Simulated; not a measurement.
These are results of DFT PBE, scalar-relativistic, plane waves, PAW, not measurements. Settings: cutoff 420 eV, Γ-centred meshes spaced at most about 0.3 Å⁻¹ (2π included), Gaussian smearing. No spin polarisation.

Temperature and zero-point effects are left out.

Two forms of Te2Pb5Se3 were relaxed alike.

A.

```xyz
10
Lattice="-2.2550 2.2550 15.8759 2.2550 -2.2550 15.8759 2.2550 2.2550 -15.8759" Properties=species:S:1:pos:R:3 pbc="T T T"
Te    0.0000    0.0000   25.4045
Te    0.0000    0.0000    6.3474
Pb    0.0000    0.0000   22.0797
Pb    0.0000    0.0000    9.6722
Pb    0.0000    0.0000   28.6742
Pb    0.0000    0.0000   15.8759
Pb    0.0000    0.0000    3.0777
Se    0.0000    0.0000   12.7762
Se    0.0000    0.0000    0.0000
Se    0.0000    0.0000   18.9757
```

B.

```xyz
10
Lattice="-2.2540 2.2540 15.9037 2.2540 -2.2540 15.9037 2.2540 2.2540 -15.9037" Properties=species:S:1:pos:R:3 pbc="T T T"
Te    0.0000    0.0000   28.5783
Te    0.0000    0.0000    3.2292
Pb    0.0000    0.0000   25.3143
Pb    0.0000    0.0000   12.7464
Pb    0.0000    0.0000    0.0000
Pb    0.0000    0.0000   19.0611
Pb    0.0000    0.0000    6.4932
Se    0.0000    0.0000   15.9037
Se    0.0000    0.0000   22.2581
Se    0.0000    0.0000    9.5494
```

Task: Which placement of the atoms is lower in energy, and by how much?

Result: A is lower, by 6 meV/atom. The two share one framework of sites and differ in which element sits where. A has Te and Se ordered on rock salt sites, space group I4/mmm (No. 139), 32.3 Å³/atom and a gap of 0.42 eV on its mesh; B has Te and Se ordered on rock salt sites, space group I4/mmm (No. 139), 32.3 Å³/atom and a gap of 0.38 eV. Counting Se or Te atoms around Pb (for each partner element, those within 1.25 times its shortest distance or 1.15 times the sum of covalent radii, where it is the nearest in units of that sum or under 1.3), A and B both have Pb 6. Both come from invented guesses.

These runs have no spin–orbit coupling, which can matter for Pb and Te. Kohn–Sham gaps at this level usually fall short of measured ones. The missing spin–orbit coupling can work the other way here. Cells relaxed within their symmetry can be saddle points.
